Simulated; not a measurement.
# TiC/SiC/Ag: conductance against the thickness of the layer, part 2 of 6

Wanted: T(E), the conductance and its decay constant for TiC/SiC/Ag. The lower electrode is TiC rock salt(111), the upper one Ag fcc(111); the barrier is SiC wurtzite(0001) (whole bilayers). In the first transport cell, after relaxation, the nearest pair of electrode and barrier is Ti–C at 2.12 Å, along the normal, at the lower face and Ag–Si at 2.85 Å, at a slant, at the upper one. All share a net of side 3.09 Å, which strains the lower electrode by +0.9 %, the upper one by +5.3 % and the barrier by +0.0 %, against typed lattice constants near PBE's. The first steps treat the bulk electrodes alone.

PBE DFT, plane waves, PAW files (the session's first sound run).

So far: The starting structure; The strained electrode, 6 atoms, electrode TiC rock salt(111); The strained electrode, 3 atoms, electrode Ag fcc(111).

## (4) Relaxation

System of this step: TiC/SiC/Ag. The cell holds 16 atoms: 6 C, 2 Ti, 4 Si and 4 Ag. Its edges and angles: a = 3.090 Å, b = 3.090 Å, c = 39.191 Å, α = 90.0°, β = 90.0°, γ = 120.0°. Vacuum lies along c.

The starting distances are typed guesses, too rough for a quantity that is exponential in distance. A short slab in vacuum serves: only the barrier and the layers next to it are taken over, and later cells can add or drop layers in the barrier's middle. The dipole correction removes the field that unlike faces would set up across the vacuum.

The input, input.yaml:

```yaml
crystal:
  lattice:
    - [3.09, 0.0, 0.0]
    - [-1.545, 2.6760184977, 0.0]
    - [0.0, 0.0, 39.1907703968]
  atoms:
    - { symbol: C, position: [0.0, 0.0, 0.2041296948] }
    - { symbol: Ti, position: [0.33333333, 0.66666667, 0.2358181919] }
    - { symbol: C, position: [0.66666667, 0.33333333, 0.267506689] }
    - { symbol: Ti, position: [0.0, 0.0, 0.2991951861] }
    - { symbol: C, position: [0.0, 0.0, 0.3606892566] }
    - { symbol: Si, position: [0.33333333, 0.66666667, 0.3766014215] }
    - { symbol: C, position: [0.33333333, 0.66666667, 0.4253728536] }
    - { symbol: Si, position: [0.0, 0.0, 0.4412850185] }
    - { symbol: C, position: [0.0, 0.0, 0.4900564507] }
    - { symbol: Si, position: [0.33333333, 0.66666667, 0.5059686156] }
    - { symbol: C, position: [0.33333333, 0.66666667, 0.5547400477] }
    - { symbol: Si, position: [0.0, 0.0, 0.5706522126] }
    - { symbol: Ag, position: [0.33333333, 0.66666667, 0.6192631075] }
    - { symbol: Ag, position: [0.66666667, 0.33333333, 0.6781321734] }
    - { symbol: Ag, position: [0.0, 0.0, 0.7370012393] }
    - { symbol: Ag, position: [0.33333333, 0.66666667, 0.7958703052] }
kpoints:
  mp_grid: { grid: [8, 8, 1] }
scf:
  occupations: { method: fermi_dirac, width: 0.1 }
  max_iter: 150
hamiltonian:
  xc: pbe
efield:
  axis: 3
  dipole_correction: true
relax:
  f_tol: 0.04
  max_steps: 60
output:
  forces: true
```

On the command line:

```console
$ dft run input.yaml --threads 4 --pin off --max-ram 12288MiB --backend cpu --events-out ev --progress --plain --runs-dir out
```

Numbers of over 12 decimals in the logs are rounded to 6 here.

The log of the run:

```text
[...]
Crystal: 16 atoms, lattice volume = 324.064 Å³
Basis set: ecut = 420 eV, 6287 PW (Γ), exchange–correlation on 48×48×540 points (8 copies of the dense FFT grid, shifted against one another)
Bands: 86, of which v1, the nominal top of the filled ones, is band 70 counted from 1 (69 counted from 0)
Symmetry: 6 space group operations
[...]
k-points: 10 of 64 (time reversal used)
[...]
SCF iter   1: F=—  HF=-39408.745844 eV  |F-HF|=—  |Δ(HF+E_count)|=         —  Δρ=1.92e-2  dr2=1.27e2  ethr=1.77e-3  p=0.085 e·Å  D=4.73e-2 V/Å  ΔV_dip=-1.85 eV  dr2_dipole=1.37e2  V_vac-E_F(+/−)=5.10/6.94 eV  ⟨swp⟩=8.2  Hψ=4070  notcnv=0  defer=7
efield: sawtooth ramp at fractional position 0.9500 (placed from the atoms, in the widest stretch of the axis that holds none; the zero of the levels goes with the place), width 0.1000; the density the first Hamiltonian is built on has a dipole p = 0.085 e·Å; the dipole correction subtracts the counter field D = 4.73e-2 V/Å, which shifts the + side's vacuum level by -1.85 eV against the − side's; the planar-averaged density in the ramp window peaks in size at 1.1e-4 e/Å³
[...]
SCF iter   2: F=—  HF=-39411.992496 eV  |F-HF|=—  |Δ(HF+E_count)|=    3.25e0  Δρ=3.76e-2  dr2=5.81e2  ethr=1.77e-3  p=0.213 e·Å  D=1.19e-1 V/Å  ΔV_dip=-4.66 eV  dr2_dipole=6.93e2  V_vac-E_F(+/−)=2.78/7.44 eV  ⟨swp⟩=5.8  Hψ=1396  notcnv=0  defer=25  recentre
[...]
SCF iter  11: F=-39407.961281 eV  HF=-39407.961284 eV  |F-HF|=2.23e-6  |Δ(HF+E_count)|=   1.39e-6  Δρ=1.59e-5  dr2=2.43e-6  ethr=2.86e-8  p=0.107 e·Å  D=5.98e-2 V/Å  ΔV_dip=-2.35 eV  dr2_dipole=7.08e-7  V_vac-E_F(+/−)=4.42/6.76 eV  ⟨swp⟩=4.1  Hψ=2660  notcnv=0
SCF 1 converged in 11 iterations: F = -39407.961281 eV  dr2 = 2.43e-6
[...]
relax step   1: F+E_penalty+E_count = -39407.96128143 eV  Δ(F+E_penalty+E_count) = +0.000e0 eV  max|allowed force component| = 1.913e0 eV/Å  Δτ_max = 0.0000 Å  (11 SCF iters, dr2 threshold 4.00e-5 eV, accepted)
[...]
SCF iter   1: F=—  HF=-39409.008054 eV  |F-HF|=—  |Δ(HF+E_count)|=         —  Δρ=1.61e-2  dr2=7.31e0  ethr=3.10e-3  p=0.107 e·Å  D=5.98e-2 V/Å  ΔV_dip=-2.35 eV  dr2_dipole=4.97e0  V_vac-E_F(+/−)=4.58/6.93 eV  ⟨swp⟩=5.4  Hψ=2343  notcnv=0  defer=15
efield: sawtooth ramp at fractional position 0.9500 (handed on by an earlier solve), width 0.1000; the density the first Hamiltonian is built on has a dipole p = 0.107 e·Å; the dipole correction subtracts the counter field D = 5.98e-2 V/Å, which shifts the + side's vacuum level by -2.35 eV against the − side's; the planar-averaged density in the ramp window peaks in size at 3.8e-6 e/Å³
[...]
SCF iter   2: F=—  HF=-39408.839234 eV  |F-HF|=—  |Δ(HF+E_count)|=   1.69e-1  Δρ=9.08e-3  dr2=5.63e-1  ethr=3.10e-3  p=0.105 e·Å  D=5.88e-2 V/Å  ΔV_dip=-2.30 eV  dr2_dipole=1.32e-1  V_vac-E_F(+/−)=4.47/6.77 eV  ⟨swp⟩=2.5  Hψ=1437  notcnv=0  defer=22
[...]
SCF iter   7: F=-39408.719274 eV  HF=-39408.719299 eV  |F-HF|=2.47e-5  |Δ(HF+E_count)|=   1.22e-5  Δρ=5.32e-5  dr2=2.43e-5  ethr=7.14e-8  p=0.113 e·Å  D=6.30e-2 V/Å  ΔV_dip=-2.47 eV  dr2_dipole=7.98e-6  V_vac-E_F(+/−)=4.42/6.89 eV  ⟨swp⟩=3.9  Hψ=3187  notcnv=0
SCF 2 converged in 7 iterations: F = -39408.719274 eV  dr2 = 2.43e-5
relax step   2: F+E_penalty+E_count = -39408.71927408 eV  Δ(F+E_penalty+E_count) = -7.580e-1 eV  max|allowed force component| = 1.530e0 eV/Å  Δτ_max = 0.1948 Å  (7 SCF iters, dr2 threshold 1.00e-4 eV, accepted)
SCF iter   1: F=—  HF=-39409.386283 eV  |F-HF|=—  |Δ(HF+E_count)|=         —  Δρ=1.69e-2  dr2=2.48e1  ethr=3.10e-3  p=0.113 e·Å  D=6.30e-2 V/Å  ΔV_dip=-2.47 eV  dr2_dipole=2.54e1  V_vac-E_F(+/−)=4.66/7.13 eV  ⟨swp⟩=4.3  Hψ=2103  notcnv=0  defer=24
[...]
SCF iter   7: F=-39409.079649 eV  HF=-39409.079720 eV  |F-HF|=7.03e-5  |Δ(HF+E_count)|=   8.21e-7  Δρ=7.04e-5  dr2=6.72e-5  ethr=7.14e-8  p=0.117 e·Å  D=6.53e-2 V/Å  ΔV_dip=-2.56 eV  dr2_dipole=1.80e-5  V_vac-E_F(+/−)=4.40/6.96 eV  ⟨swp⟩=3.8  Hψ=3341  notcnv=0
SCF 3 converged in 7 iterations: F = -39409.079649 eV  dr2 = 6.72e-5
relax step   3: F+E_penalty+E_count = -39409.07964943 eV  Δ(F+E_penalty+E_count) = -3.604e-1 eV  max|allowed force component| = 9.170e-1 eV/Å  Δτ_max = 0.1984 Å  (7 SCF iters, dr2 threshold 1.00e-4 eV, accepted)
[...]
relax step   4: F+E_penalty+E_count = -39409.16860209 eV  Δ(F+E_penalty+E_count) = -8.895e-2 eV  max|allowed force component| = 6.384e-1 eV/Å  Δτ_max = 0.1165 Å  (8 SCF iters, dr2 threshold 1.00e-4 eV, accepted)
[...]
relax step   5: F+E_penalty+E_count = -39409.19815358 eV  Δ(F+E_penalty+E_count) = -2.955e-2 eV  max|allowed force component| = 3.733e-1 eV/Å  Δτ_max = 0.1217 Å  (7 SCF iters, dr2 threshold 1.00e-4 eV, accepted)
[...]
relax step   6: F+E_penalty+E_count = -39409.20576116 eV  Δ(F+E_penalty+E_count) = -7.608e-3 eV  max|allowed force component| = 7.887e-2 eV/Å  Δτ_max = 0.0325 Å  (7 SCF iters, dr2 threshold 4.76e-5 eV, accepted)
SCF iter   1: F=—  HF=-39409.206813 eV  |F-HF|=—  |Δ(HF+E_count)|=         —  Δρ=7.72e-4  dr2=1.18e-2  ethr=7.59e-5  p=0.101 e·Å  D=5.63e-2 V/Å  ΔV_dip=-2.20 eV  dr2_dipole=7.51e-3  V_vac-E_F(+/−)=4.40/6.61 eV  ⟨swp⟩=2.2  Hψ=1205  notcnv=0  defer=41
[...]
SCF iter   9: F=-39409.206305 eV  HF=-39409.206305 eV  |F-HF|=1.61e-8  |Δ(HF+E_count)|=   8.50e-8  Δρ=1.82e-6  dr2=1.97e-8  ethr=7.14e-11  p=0.099 e·Å  D=5.54e-2 V/Å  ΔV_dip=-2.17 eV  dr2_dipole=7.98e-10  V_vac-E_F(+/−)=4.40/6.57 eV  ⟨swp⟩=5.0  Hψ=2929  notcnv=0
SCF 7 converged in 9 iterations: F = -39409.206305 eV  dr2 = 1.97e-8
relax step   7: F+E_penalty+E_count = -39409.20630532 eV  Δ(F+E_penalty+E_count) = -5.442e-4 eV  max|allowed force component| = 2.663e-2 eV/Å  Δτ_max = 0.0083 Å  (9 SCF iters, accepted)
SCF converged after 9 iterations
Free energy (F): -39409.206305 eV
[...]
Internal energy: -39409.007307 eV  (E = F + TS)
E sigma→0 (E₀):  -39409.106806 eV
Entropy (-TS):   -0.198998 eV (-12.437 meV/atom)
Fermi energy:    5.824396 eV
Dipole field:    D = 0.055336 V/Å  (p = 0.099100 e·Å, saw-weighted, corrected)
Work function:   Φ+ = 4.3973 eV   Φ− = 6.5660 eV
Levels:          The Fermi level and band energies are counted from a zero that moves with the ramp; work functions are not
[...]
--- Forces (eV/Å), atoms counted from 1 ---
  atom   1  C      0.00000000    -0.00000000    -0.01076902
  atom   2  Ti     0.00000000     0.00000000     0.01984471
  atom   3  C      0.00000000    -0.00000000     0.01968807
  atom   4  Ti     0.00000000     0.00000000    -0.01569864
  atom   5  C      0.00000000    -0.00000000    -0.02076492
  atom   6  Si     0.00000000     0.00000000     0.00430983
  atom   7  C      0.00000000     0.00000000     0.00136855
  atom   8  Si     0.00000000    -0.00000000     0.00414546
  atom   9  C      0.00000000    -0.00000000     0.00602897
  atom  10  Si     0.00000000     0.00000000    -0.00797448
  atom  11  C      0.00000000     0.00000000     0.02367452
  atom  12  Si     0.00000000    -0.00000000    -0.02662830
  atom  13  Ag     0.00000000    -0.00000000     0.00024547
  atom  14  Ag     0.00000000    -0.00000000     0.00226342
  atom  15  Ag    -0.00000000     0.00000000     0.00030859
  atom  16  Ag     0.00000000     0.00000000    -0.00004718
  max |Σ_I F_I| component: 4.98e-6 eV/Å
--- Relaxed structure (7 steps of the walk, 7 accepted, 0 SCFs on fresh bases) ---
  F+E_penalty+E_count = -39409.20630532 eV   max|allowed force component| = 2.663e-2 eV/Å
  atoms:
    - { symbol: C, position: [2.853993197759877e-17, -1.0842021931650171e-17, 0.217415] }
    - { symbol: Ti, position: [0.333333, 0.666667, 0.238461] }
    - { symbol: C, position: [0.666667, 0.333333, 0.278553] }
    - { symbol: Ti, position: [1.1295762950768971e-17, -1.084202193165019e-17, 0.301875] }
    - { symbol: C, position: [-7.83375931565309e-19, -1.0842021931650196e-17, 0.355940] }
    - { symbol: Si, position: [0.333333, 0.666667, 0.370686] }
    - { symbol: C, position: [0.333333, 0.666667, 0.420324] }
    - { symbol: Si, position: [-2.3972042144323426e-18, -1.08420219316502e-17, 0.435543] }
    - { symbol: C, position: [-1.4098411101885527e-18, -1.08420219316502e-17, 0.484922] }
    - { symbol: Si, position: [0.333333, 0.666667, 0.500294] }
    - { symbol: C, position: [0.333333, 0.666667, 0.549703] }
    - { symbol: Si, position: [-2.7568240286085843e-19, -1.0842021931650208e-17, 0.566215] }
    - { symbol: Ag, position: [0.333333, 0.666667, 0.623011] }
    - { symbol: Ag, position: [0.666667, 0.333333, 0.682332] }
    - { symbol: Ag, position: [1.153267410192971e-17, -1.0842021931650204e-17, 0.739827] }
    - { symbol: Ag, position: [0.333333, 0.666667, 0.797182] }
```

It took 48 s on 4 threads of Arm Neoverse V1, shared host; peak memory 0.95 GiB; 3.1 min of CPU time.

Relaxation path:

| step | energy less that of the first step (eV) | largest force component (eV/Å) |
| --- | --- | --- |
| 1 | 0.0000 | 1.9126 |
| 2 | -0.7580 | 1.5302 |
| 3 | -1.1184 | 0.9170 |
| 4 | -1.2073 | 0.6384 |
| 5 | -1.2369 | 0.3733 |
| 6 | -1.2445 | 0.0789 |
| 7 | -1.2450 | 0.0266 |

Forces are held to the 6 operations that the run works with; a distortion that breaks them can't arise in this run.

The atoms that moved most (Å):

| atom | dx | dy | dz | length |
| --- | --- | --- | --- | --- |
| C1 | 0.000 | 0.000 | 0.521 | 0.521 |
| C3 | 0.000 | 0.000 | 0.433 | 0.433 |
| Si6 | 0.000 | 0.000 | -0.232 | 0.232 |
| Si8 | 0.000 | 0.000 | -0.225 | 0.225 |
| Si10 | 0.000 | 0.000 | -0.222 | 0.222 |
| C9 | 0.000 | 0.000 | -0.201 | 0.201 |
| C7 | 0.000 | 0.000 | -0.198 | 0.198 |
| C11 | 0.000 | 0.000 | -0.197 | 0.197 |

The relaxed structure:

```cif
data_structure
_symmetry_space_group_name_H-M 'P 1'
_symmetry_Int_Tables_number 1
_cell_length_a 3.0900
_cell_length_b 3.0900
_cell_length_c 39.1908
_cell_angle_alpha 90.000
_cell_angle_beta 90.000
_cell_angle_gamma 120.000
_cell_volume 324.06
loop_
_atom_site_label
_atom_site_type_symbol
_atom_site_fract_x
_atom_site_fract_y
_atom_site_fract_z
_atom_site_occupancy
C1 C 0.00000 0.00000 0.21741 1
Ti2 Ti 0.33333 0.66667 0.23846 1
C3 C 0.66667 0.33333 0.27855 1
Ti4 Ti 0.00000 0.00000 0.30187 1
C5 C 0.00000 0.00000 0.35594 1
Si6 Si 0.33333 0.66667 0.37069 1
C7 C 0.33333 0.66667 0.42032 1
Si8 Si 0.00000 0.00000 0.43554 1
C9 C 0.00000 0.00000 0.48492 1
Si10 Si 0.33333 0.66667 0.50029 1
C11 C 0.33333 0.66667 0.54970 1
Si12 Si 0.00000 0.00000 0.56622 1
Ag13 Ag 0.33333 0.66667 0.62301 1
Ag14 Ag 0.66667 0.33333 0.68233 1
Ag15 Ag 0.00000 0.00000 0.73983 1
Ag16 Ag 0.33333 0.66667 0.79718 1
```

Numbers from this step:

| Property | Result |
| --- | --- |
| free energy | -39409.2063 eV |
| Fermi energy | 5.824 eV |
| work function, upper face | 4.397 eV |
| work function, lower face | 6.566 eV |
| dipole moment | 0.09910 e·Å |
| dipole field | 0.05534 V/Å |

The largest force component on a free atom ends at 0.027 eV/Å. The work functions of the outer faces are 6.57 and 4.40 eV.

[end of part 2 of 6]

[Logs are printed without paths, hosts, clocks, repeated set-up lines and the standing remarks that a program may print on its own settings, such as how far it seeks lower states.]

[Hosts, paths, dates, database ids (printed as entryN), source tags and the programs' standing remarks are cut or masked in the printed files.]
